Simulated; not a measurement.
Computed with DFT PBE, scalar-relativistic, plane waves, PAW. Cutoff 420 eV, Γ-centred meshes of about 0.25 Å⁻¹ or finer for metals and 0.3 Å⁻¹ for insulators (2π included), Gaussian smearing. No spin polarisation.

Temperature and zero-point effects are left out.

Compare these two cells of BeZn₂O₃, each relaxed at this level.

A.

```xyz
6
Lattice="3.0679 0.0000 0.0000 -1.5340 2.6569 0.0000 0.0000 0.0000 7.7133" Properties=species:S:1:pos:R:3 pbc="T T T"
Be    0.0000    0.0000    0.0652
Zn    1.5340    0.8856    5.2932
Zn    0.0000    1.7713    2.4895
O     1.5340    0.8856    7.2664
O     0.0000    0.0000    1.6552
O     0.0000    1.7713    4.4419
```

B.

```xyz
12
Lattice="3.0748 0.0000 0.0000 -1.5374 2.6629 0.0000 0.0000 0.0000 15.3970" Properties=species:S:1:pos:R:3 pbc="T T T"
Be    0.0000    1.7752    0.0645
Be    1.5374    0.8876    7.7631
Zn    0.0000    1.7752   10.1790
Zn    1.5374    0.8876   12.9763
Zn    0.0000    1.7752    5.2778
Zn    1.5374    0.8876    2.4805
O     0.0000    1.7752    1.6567
O     0.0000    1.7752   12.1364
O     1.5374    0.8876   14.9520
O     1.5374    0.8876    9.3552
O     0.0000    1.7752    7.2535
O     1.5374    0.8876    4.4379
```

Problem. Which form is favoured at zero pressure, and by what margin per atom?

Solution. B is lower, by 3 meV/atom. A has Be and Zn ordered on zinc blende sites, space group P3m1 (No. 156), 10.5 Å³/atom and a gap of 1.50 eV on its mesh; B has Be and Zn ordered on wurtzite sites, space group P6_3mc (No. 186), 10.5 Å³/atom and a gap of 1.56 eV. Counting O atoms around Be and Zn (those within 1.25 times the shortest such distance or 1.15 times the sum of covalent radii; a plus sign parts nearer from farther groups), A and B both have Be 1+3, Zn 4. Both come from trial cells of a structure search, whose lowest cell (Cmc2_1, 10.2 Å³/atom) lies 118 meV/atom below the lower of the two.

Kohn–Sham gaps at this level usually fall short of measured ones. Cells relaxed within their symmetry can be saddle points. Some types were kept out of the candidates beforehand, so the set may lack a known form.

Run times: 3 of the runs behind this (PBE cell relaxation; inputs of 6 to 12 atoms) needed 55 s to 2.4 min of wall time each, on one thread of Arm Neoverse V2. Launch command: `dft run input.yaml --threads 1 --pin off --max-ram 2560MiB --backend cpu --events-out ev --progress --plain --runs-dir out`. The hosts were shared with other jobs. The program was a development build.
